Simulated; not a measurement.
Level of theory: DFT PBE, scalar-relativistic, plane waves, PAW. Settings: cutoff 420 eV, Γ-centred meshes spaced at most about 0.3 Å⁻¹, and about 0.25 Å⁻¹ or finer for metals (2π included), Gaussian smearing. No cell keeps a magnetic moment.

These are static total energies at zero pressure.

Two forms of Yb₃SeF₄ were relaxed alike.

1.

```cif
data_structure
_symmetry_space_group_name_H-M 'P4/mmm'
_symmetry_Int_Tables_number 123
_cell_length_a 3.8889
_cell_length_b 3.8889
_cell_length_c 9.0588
_cell_angle_alpha 90.000
_cell_angle_beta 90.000
_cell_angle_gamma 90.000
_cell_volume 137.00
loop_
_atom_site_label
_atom_site_type_symbol
_atom_site_symmetry_multiplicity
_atom_site_Wyckoff_symbol
_atom_site_fract_x
_atom_site_fract_y
_atom_site_fract_z
_atom_site_occupancy
Yb1 Yb 2 h 0.50000 0.50000 0.68543 1
Yb2 Yb 1 a 0.00000 0.00000 0.00000 1
Se1 Se 1 b 0.00000 0.00000 0.50000 1
F1 F 4 i 0.50000 0.00000 0.84328 1
```

2.

```cif
data_structure
_symmetry_space_group_name_H-M 'P6_3/mmc'
_symmetry_Int_Tables_number 194
_cell_length_a 4.0115
_cell_length_b 4.0115
_cell_length_c 20.2580
_cell_angle_alpha 90.000
_cell_angle_beta 90.000
_cell_angle_gamma 120.000
_cell_volume 282.32
loop_
_atom_site_label
_atom_site_type_symbol
_atom_site_symmetry_multiplicity
_atom_site_Wyckoff_symbol
_atom_site_fract_x
_atom_site_fract_y
_atom_site_fract_z
_atom_site_occupancy
Yb1 Yb 4 f 0.33333 0.66667 0.34013 1
Yb2 Yb 2 a 0.00000 0.00000 0.50000 1
Se1 Se 2 d 0.33333 0.66667 0.75000 1
F1 F 4 f 0.33333 0.66667 0.46063 1
F2 F 4 e 0.00000 0.00000 0.38083 1
```

Problem. Which would you expect to be lower, and how large is the difference?

Solution. Cell 2 is lower, by 27 meV/atom. Cell 1 has space group P4/mmm (No. 123), 17.1 Å³/atom and no gap on its mesh; cell 2 has space group P6_3/mmc (No. 194), 17.6 Å³/atom and no gap. Counting F or Se atoms around Yb (for each partner element, those within 1.25 times its shortest distance or 1.15 times the sum of covalent radii, where it is the nearest in units of that sum or under 1.3; a slash parts the counts of unlike sites), cell 1 has Yb 8 and cell 2 has Yb 7/8. In cell 1, around Yb on a site of symmetry 4mm lie 4 F at 2.41 Å and 4 Se at 3.22 Å; around Se lie 8 Yb at 3.22 Å and 8 F at 3.67 Å; around F lie 4 Yb at 2.41 Å, 5 F at 2.75–2.84 Å and 2 Se at 3.67 Å; 1 more site not described. In cell 2, Yb on a site of symmetry 3m has 4 F at 2.44–2.46 Å and 3 Se at 2.95 Å; Se has 6 Yb at 2.95 Å; F on its first site has 4 Yb at 2.44–2.45 Å and 6 F at 2.81–2.82 Å; 2 more sites not described. Both come from invented guesses.

For metals, differences of a few meV/atom aren't resolved. In such compounds of Yb a zero gap at this level may well be an artefact, since no Hubbard U is applied. Cells relaxed within their symmetry can be saddle points.
